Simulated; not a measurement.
A relaxed cell of Zn₂CdSeS₂ is given with its symmetry left out. The cell was found from a structure generator's guess, not taken from experiment.

Method: DFT PBE, scalar-relativistic, plane waves, PAW. Cutoff 420 eV, Γ-centred mesh, Gaussian smearing, no spin polarisation.

```cif
data_structure
_symmetry_space_group_name_H-M 'P 1'
_symmetry_Int_Tables_number 1
_cell_length_a 5.4296
_cell_length_b 5.4296
_cell_length_c 4.7939
_cell_angle_alpha 90.000
_cell_angle_beta 90.000
_cell_angle_gamma 90.000
_cell_volume 141.33
loop_
_atom_site_label
_atom_site_type_symbol
_atom_site_fract_x
_atom_site_fract_y
_atom_site_fract_z
_atom_site_occupancy
Zn1 Zn 0.50000 0.00000 0.50000 1
Zn2 Zn 0.00000 0.50000 0.50000 1
Cd1 Cd 0.00000 0.00000 0.00000 1
Se1 Se 0.50000 0.50000 0.00000 1
S1 S 0.50000 0.00000 0.00000 1
S2 S 0.00000 0.50000 0.00000 1
```

Formation energies are uncorrected and refer to the elements' standard structures at the same level.

Question: What space group does it have?

Answer: P4/mmm (No. 123). Conventional cell: a = 5.430 Å, c = 4.794 Å. Zn is surrounded by 2 S at 2.40 Å; Cd has 4 S at 2.71 Å; around Se lie 4 S at 2.71 Å; S is surrounded by 2 Zn at 2.40 Å, 2 Cd at 2.71 Å and 2 Se at 2.71 Å.

Question: What is its formation energy per atom?

Answer: +0.19 eV/atom. It can't be a ground state, since the elements alone are lower.

Question: Is it a metal?

Answer: Yes, bands cross the Fermi level on the 8×8×8 mesh.

The last run used an 8×8×8 mesh for its 6-atom cell and Gaussian smearing of 0.10 eV. The reference forms of S and Se are held partly by dispersion forces, which this level lacks. A structure relaxed within its symmetry needn't be a true minimum. Another cell of Zn2CdSeS2 relaxed alike, in I4/mmm, lies 0.64 eV/atom lower, so this cell isn't the stable form at this level.

Wall times with 6 atoms in the input, where recorded: PBE single point, 7.8 s; PBE cell relaxation (3 runs), 3.2 to 15 min each. They ran on one thread of Arm Neoverse V2. Launch command: `dft run input.yaml --threads 1 --pin off --max-ram 2560MiB --backend cpu --events-out ev --progress --plain --runs-dir out`. The times give a sense of scale, and aren't a controlled comparison. The hosts were shared, so the times are rough. The program was a development build.
